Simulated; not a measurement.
GaAs built on the zincblende prototype was relaxed with r2SCAN, strained in 3 ways (changes of length per length), its atoms relaxed again with r2SCAN, and run with HSE06 in a plane-wave code. Spin-unpolarised throughout; all numbers are computed.

Uniaxial +4.51 % along z, other directions held. Input:
```yaml
crystal:
  lattice:
    - [0.0, 2.8330850947, 2.9608572325]
    - [2.8330850947, 0.0, 2.9608572325]
    - [2.8330850947, 2.8330850947, 0.0]
  atoms:
    - { symbol: Ga, position: [0.0, 0.0, 0.0] }
    - { symbol: As, position: [0.25, 0.25, 0.25] }
kpoints:
  mp_grid: { grid: [6, 6, 6] }
  band_path:
    path:
      - [0.0, 0.0, 0.0]
      - [-0.5, -0.5, 0.0]
      - [-0.375, -0.375, 0.25]
      - [-0.375, 0.0, 0.375]
      - [0.0, 0.0, 0.5]
      - [-0.5, -0.25, 0.25]
    npoints: 1
hamiltonian:
  xc: hse06
scf:
  occupations: { method: fermi_dirac, width: 0.02 }
  n_extra_bands: 4
output:
  forces: true
  stress: true
  eigenvalues: true
```

Main results, then levels in eV from the Fermi energy at the points of the path (names of the unstrained zone, bands numbered from 0):
```
Crystal: 2 atoms, lattice volume = 47.530 Å³
Basis set: ecut = 420 eV, 909 PW (Γ)
Symmetry: 8 space group operations
Space group: I-4m2 (ITA 119)
k-points: 30 of 216 (time reversal used)
Free energy (F): -8641.560995 eV
Fermi energy:    7.658364 eV
--- Forces (eV/Å), atoms counted from 1 ---
  atom   1  Ga      0.00000      0.00000      0.00000
  atom   2  As      0.00000      0.00000      0.00000
--- Stress (GPa, compression-positive) ---
       -1.337303       0.000000       0.000000
        0.000000      -1.337303       0.000000
        0.000000       0.000000      -4.527370
  P = ⅓ Tr σ = -2.4007 GPa (-24.007 kbar)
```
```tsv
point	band_10	band_11	band_12	band_13	band_14	band_15	band_16
Γ	-14.119	-0.725	-0.449	-0.449	0.435	3.938	3.938
X	-11.705	-7.865	-3.063	-3.063	1.789	2.075	10.536
U	-11.696	-7.602	-4.453	-2.622	2.350	5.176	8.224
K	-11.611	-7.424	-4.447	-2.931	1.992	4.665	8.115
L	-12.350	-7.468	-1.883	-1.505	1.018	4.768	5.046
W	-11.570	-7.519	-4.120	-3.898	4.954	4.971	5.913
```

HSE06 gives a direct gap of 0.88 eV at Γ. With the atoms held, the mean pressure is -2.4 GPa (compression positive). The stress of a hybrid is loosely converged here.

Epitaxial -4.07 % in the xy plane, free normal strain +3.40 %. These blocks change:
```yaml
crystal:
  lattice:
    - [0.0, 2.7177785314, 2.9295503681]
    - [2.7177785314, 0.0, 2.9295503681]
    - [2.7177785314, 2.7177785314, 0.0]
  atoms:
    - { symbol: Ga, position: [0.0, 0.0, 0.0] }
    - { symbol: As, position: [0.25, 0.25, 0.25] }
scf:
  occupations: { method: fixed }
  n_extra_bands: 4
```

```
Crystal: 2 atoms, lattice volume = 43.277 Å³
Basis set: ecut = 420 eV, 853 PW (Γ)
Symmetry: 8 space group operations
Space group: I-4m2 (ITA 119)
k-points: 30 of 216 (time reversal used)
Free energy (F): -8641.512185 eV
Fermi energy:    8.550632 eV
--- Forces (eV/Å), atoms counted from 1 ---
  atom   1  Ga      0.00000      0.00000      0.00000
  atom   2  As      0.00000      0.00000      0.00000
--- Stress (GPa, compression-positive) ---
        6.642356       0.000000       0.000000
        0.000000       6.642356       0.000000
        0.000000       0.000000       0.740139
  P = ⅓ Tr σ = 4.6750 GPa (46.750 kbar)
```
```tsv
point	band_10	band_11	band_12	band_13	band_14	band_15	band_16
Γ	-14.458	-0.530	0.000	0.000	1.559	4.349	4.349
X	-11.736	-8.115	-2.857	-2.857	2.168	2.639	11.700
U	-11.671	-7.769	-4.595	-2.359	2.890	6.081	9.083
K	-11.495	-7.424	-4.581	-2.941	2.222	5.118	8.619
L	-12.391	-7.643	-1.832	-1.107	1.605	5.147	5.618
W	-11.487	-7.601	-4.198	-3.986	5.478	5.854	6.873
```

With HSE06 the gap is 1.56 eV and direct, at Γ. The mean pressure at these positions is +4.7 GPa, compression counted positive. (The program warns that its thresholds are loose for a hybrid's stress.)

Q: Uniaxial -2.26 % along [111], other directions held gives these blocks instead:
```yaml
crystal:
  lattice:
    - [-0.0426851488, 2.790399946, 2.790399946]
    - [2.790399946, -0.0426851488, 2.790399946]
    - [2.790399946, 2.790399946, -0.0426851488]
  atoms:
    - { symbol: Ga, position: [-0.0011153235, -0.0011153235, -0.0011153235] }
    - { symbol: As, position: [0.2511153235, 0.2511153235, 0.2511153235] }
scf:
  occupations: { method: fixed }
  n_extra_bands: 4
```
What comes out?

A:
```
Crystal: 2 atoms, lattice volume = 44.451 Å³
Basis set: ecut = 420 eV, 887 PW (Γ)
Symmetry: 6 space group operations
Space group: R3m (ITA 160)
k-points: 32 of 216 (time reversal used)
Free energy (F): -8641.570756 eV
Fermi energy:    8.120971 eV
--- Forces (eV/Å), atoms counted from 1 ---
  atom   1  Ga    -0.00293    -0.00293    -0.00293
  atom   2  As      0.00293      0.00293      0.00293
--- Stress (GPa, compression-positive) ---
        2.450314       0.941349       0.941349
        0.941349       2.450314       0.941349
        0.941349       0.941349       2.450314
  P = ⅓ Tr σ = 2.4503 GPa (24.503 kbar)
```
```tsv
point	band_10	band_11	band_12	band_13	band_14	band_15	band_16
Γ	-14.202	-0.181	-0.181	0.000	1.420	4.335	4.335
X	-11.377	-7.591	-3.187	-2.995	1.858	2.245	11.429
U	-11.398	-7.359	-4.371	-2.705	2.381	5.614	8.942
K	-11.442	-7.370	-4.425	-2.533	2.620	5.228	8.898
L	-12.257	-7.448	-1.385	-1.291	1.771	5.334	5.437
W	-11.312	-7.356	-4.048	-3.802	5.282	5.603	6.337
```
With HSE06 the gap is 1.42 eV and direct, at Γ. The mean pressure at these positions is +2.5 GPa, compression counted positive. The stress of a hybrid is loosely converged here.

The runs are scalar-relativistic, without spin-orbit coupling.

The meshes of the hybrids are coarse, so their gaps aren't converged to the digits shown.

Cost: 3 timed runs behind this (HSE06 single point; inputs of 2 atoms) took 42 to 50 s of wall time each, on 4 threads (processor not recorded). The program was a development build.
